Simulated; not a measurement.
The elements of this relaxed trial crystal are hidden behind letters.

```
lattice vectors (Å)
  -1.5624    1.5624    6.5334
   1.5624   -1.5624    6.5334
   1.5624    1.5624   -6.5334
fractional positions
X 0.6624 0.6624 0.0000
X 0.3376 0.3376 0.0000
Z 0.0000 0.0000 0.0000
Q 0.8408 0.8408 0.0000
Q 0.5000 0.5000 0.0000
Q 0.1592 0.1592 0.0000
```

Computed with an electronic-structure code, DFT PBE, scalar-relativistic, plane waves, PAW. Cutoff 420 eV, Γ-centred 16×16×16 mesh (6-atom cell), Gaussian smearing of 0.02 eV, no spin polarisation.

```
Space group                                 : I4/mmm (No. 139)
Conventional cell                           : a = 3.125 Å, c = 13.067 Å
Volume per atom                             : 10.63 Å³
Density                                     : 4.14 g/cm³
Energy over the elements                    : −1.548 eV/atom
Gap on the 16×16×16 mesh of the 6-atom cell : 0.31 eV
```

Energies are uncorrected and count from the elements' standard states at the same level.

Q: X is a d-block element of period 4, Z is a p-block element of period 3 and Q is a p-block element of period 2. Which elements are they?

A: X = Sc, Z = Al, Q = N, so the formula is Sc2AlN3. Density times volume gives a mean mass of 4.14 × 10.63/1.6605 = 26.5 u per atom, and this set has 26.5 u. Sc is surrounded by 6 N at 2.12–2.33 Å, 4 Al at 3.06 Å and 8 Sc at 3.12–3.18 Å; Al has 2 N at 2.08 Å, 4 N at 2.21 Å and 8 Sc at 3.06 Å; N on a site of symmetry 4mm has 1 Al at 2.08 Å and 5 Sc at 2.21–2.33 Å; 1 more site not described. Other sets within the hints have nearly the same mass, so mass alone doesn't settle it; this one was computed.

Kohn–Sham gaps at this level usually fall short of measured ones. A structure relaxed within its symmetry needn't be a true minimum. Another cell of Sc2AlN3 relaxed alike, in P-3m1, lies 47 meV/atom lower, so this cell isn't the stable form at this level.

Wall-clock times with 6 atoms in the input, where recorded: PBE single point, 9.9 s; PBE cell relaxation (3 runs), 58 s to 2.7 min each. They ran on one thread of AMD EPYC (Zen 3). Launch command: `dft run input.yaml --threads 1 --pin off --max-ram 2560MiB --backend cpu --events-out ev --progress --plain --runs-dir out`. The times give a sense of scale, and aren't a controlled comparison. The hosts were shared, and the program was a development build.
